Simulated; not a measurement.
# NiCl2, rutile type: two electronic states of one cell

Aim: solve NiCl2, rutile type (a known structure type filled with other elements, at an estimated volume) from each of its saved states, at one geometry and mesh, and see which is lowest and how they differ.

Program: an electronic-structure code. Level of theory: DFT, PBE, with U_eff = 1.76 eV on Ni d, plane waves, PAW. These are calculated values, not measurements.

### 1 The structure

It takes space group P4_2/mnm (No. 136, tetragonal). The conventional cell has a = 5.812 Å, b = 5.812 Å, c = 3.821 Å, α = 90.00°, β = 90.00°, γ = 90.00°. Ni (site symmetry mmm) is surrounded by 6 Cl at 2.50 Å. Cl (site symmetry m2m) is surrounded by 3 Ni at 2.50 Å.

As a file:

```cif
data_structure
_symmetry_space_group_name_H-M 'P 1'
_symmetry_Int_Tables_number 1
_cell_length_a 5.8124
_cell_length_b 5.8124
_cell_length_c 3.8208
_cell_angle_alpha 90.000
_cell_angle_beta 90.000
_cell_angle_gamma 90.000
_cell_volume 129.08
loop_
_atom_site_label
_atom_site_type_symbol
_atom_site_fract_x
_atom_site_fract_y
_atom_site_fract_z
_atom_site_occupancy
Ni1 Ni 0.00000 0.00000 0.00000 1
Ni2 Ni 0.50000 0.50000 0.50000 1
Cl1 Cl 0.30400 0.30400 0.00000 1
Cl2 Cl 0.69600 0.69600 0.00000 1
Cl3 Cl 0.80400 0.19600 0.50000 1
Cl4 Cl 0.19600 0.80400 0.50000 1
```

The states: A, Ni1 up, Ni2 up (collinear spin); B, Ni1 up, Ni2 down (collinear spin). Each run reads its own saved solution as saved_state.

### 2 Run from state A

The input, input.yaml:

```yaml
crystal:
  lattice:
    - [5.81241872, 0.0, 0.0]
    - [0.0, 5.81241872, 0.0]
    - [0.0, 0.0, 3.82080319]
  atoms:
    - { symbol: Ni, position: [0.0, 0.0, 0.0], spin: 2.0 }
    - { symbol: Ni, position: [0.5, 0.5, 0.5], spin: 2.0 }
    - { symbol: Cl, position: [0.304, 0.304, 0.0] }
    - { symbol: Cl, position: [0.696, 0.696, 0.0] }
    - { symbol: Cl, position: [0.804, 0.196, 0.5] }
    - { symbol: Cl, position: [0.196, 0.804, 0.5] }
kpoints:
  mp_grid: { grid: [4, 4, 6], shift: [0, 0, 0] }
magnetization:
  spin_polarized: true
scf:
  occupations: { method: gaussian, width: 0.012 }
  lower_state_search: "off"
  max_iter: 200
hamiltonian:
  pseudopotentials: { kind: paw }
  xc: pbe
  hubbard:
    sites: [{ species: Ni, l: d, u_eff: 1.76 }]
    projectors: all-electron-ortho-atomic
basis:
  ecutwfc: 420
  fft_grid_basis: typed
output:
  forces: true
  stress: true
  eigenvalues: true
  bader: true
  populations: true
  elf: true
  write_potential: true
  volumetric_format: npy
  dos:
    e_range: [-12, 8]
    de: 0.05
    projected: { site_lists: { Cl: [Cl], Ni: [Ni] } }
checkpoint:
  read: saved_state
```

### 4 State B: the run

Changes to input.yaml since step 2:

```diff
@@ -7,3 +7,3 @@
     - { symbol: Ni, position: [0.0, 0.0, 0.0], spin: 2.0 }
-    - { symbol: Ni, position: [0.5, 0.5, 0.5], spin: 2.0 }
+    - { symbol: Ni, position: [0.5, 0.5, 0.5], spin: -2.0 }
     - { symbol: Cl, position: [0.304, 0.304, 0.0] }
@@ -14,2 +14,16 @@
   mp_grid: { grid: [4, 4, 6], shift: [0, 0, 0] }
+  band_path:
+    path:
+      - [0.0, 0.0, 0.0]
+      - [0.0, 0.5, 0.0]
+      - [0.5, 0.5, 0.0]
+      - [0.0, 0.0, 0.0]
+      - [0.0, 0.0, 0.5]
+      - [0.0, 0.5, 0.5]
+      - [0.5, 0.5, 0.5]
+      - [0.0, 0.0, 0.5]
+      - [0.0, 0.5, 0.0]
+      - [0.0, 0.5, 0.5]
+      - [0.5, 0.5, 0.0]
+    npoints: 6
 magnetization:
```

(Steps that only read results are left out.)

What does the calculation give? Wanted: for each run, free energy; largest site moment; size of the net moment; gap; pressure; largest force.

**Answer**, as computed:

```
state  free energy (meV/atom)  largest site moment (μB)  size of the net moment (μB/cell)  gap (eV)  pressure (GPa)  largest force (eV/Å)  SCF cycles
    A                    25.2                      1.61                              4.00      0.88            -4.3                  0.17          10
    B                     0.0                      1.54                              0.00      1.34            -4.8                  0.17          13
```

State B wins by 25.2 meV per atom over A. Gaps that take in a band path and gaps read on the mesh alone aren't sampled alike. At the same volume their pressures differ by 0.5 GPa. Every run converged, so convergence alone does not show that a state is the lowest.

Limits of this run: gaps of Fe, Co and Ni magnets can come out low on these datasets.

Of two timed runs behind this (inputs of 6 atoms), the shorter took 63 s of wall time and the longer 87 s, on one thread (processor not recorded). The program was a development build.
